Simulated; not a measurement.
Method: DFT PBE, scalar-relativistic, plane waves, PAW. Cutoff 420 eV, Γ-centred meshes of about 0.25 Å⁻¹ or finer for metals and 0.3 Å⁻¹ for insulators (2π included), Gaussian smearing. No spin polarisation.

All energies are static (0 K, no zero-point motion).

Compare these two cells of BaCdCl4, each relaxed at this level.

A. Space group I-4m2 (No. 119), tetragonal, a = 5.666 Å, c = 13.877 Å. Around Ba lie 6 Cl at 2.98–3.14 Å; Cd has 2 Cl at 2.54 Å and 4 Cl at 2.85 Å; Cl on its first site is surrounded by 2 Cd at 2.85 Å and 1 Ba at 3.14 Å; Cl on its second site has 1 Cd at 2.54 Å and 2 Ba at 2.98 Å.

B. Space group C2/m (No. 12), monoclinic, a = 12.483 Å, b = 4.093 Å, c = 8.812 Å, β = 130.8°. Ba has 4 Cl at 3.11 Å and 4 Cl at 3.36 Å; around Cd lie 2 Cl at 2.55 Å and 4 Cl at 2.77 Å; Cl on its first site has 2 Cd at 2.77 Å and 2 Ba at 3.36 Å; Cl on its second site is surrounded by 1 Cd at 2.55 Å and 2 Ba at 3.11 Å.

**Question.** Which form is favoured at zero pressure, and by what margin per atom?

**Answer.** B is lower, by 4 meV/atom. A has Ba and Cd ordered on anatase sites, space group I-4m2 (No. 119), 37.1 Å³/atom and a gap of 2.79 eV on its mesh; B has space group C2/m (No. 12), 28.4 Å³/atom and a gap of 3.34 eV. Counting Cl atoms around Ba and Cd (those within 1.25 times the shortest such distance or 1.15 times the sum of covalent radii; a plus sign parts nearer from farther groups), A has Ba 6, Cd 2+4 and B has Ba 8, Cd 6. The denser one is the lower, and pressure would at first widen the difference. Both come from trial cells of a structure search, whose lowest cell (I-42m, 32.2 Å³/atom) lies 54 meV/atom below the lower of the two.

Kohn–Sham gaps at this level usually fall short of measured ones. With atoms moved at random, B went lower on a coarse mesh, which no converged run confirmed. Other cells relaxed within their symmetry can be saddle points. Some candidate types were left out of the draw beforehand, so a known form may be missing.

Run times: 3 of the runs behind this (PBE cell relaxation; inputs of 6 atoms) took 71 to 85 s of wall time each, on one thread of Arm Neoverse V2. Launch command: `dft run input.yaml --threads 1 --pin off --max-ram 2560MiB --backend cpu --events-out ev --progress --plain --runs-dir out`. The hosts were shared, and the program was a development build.
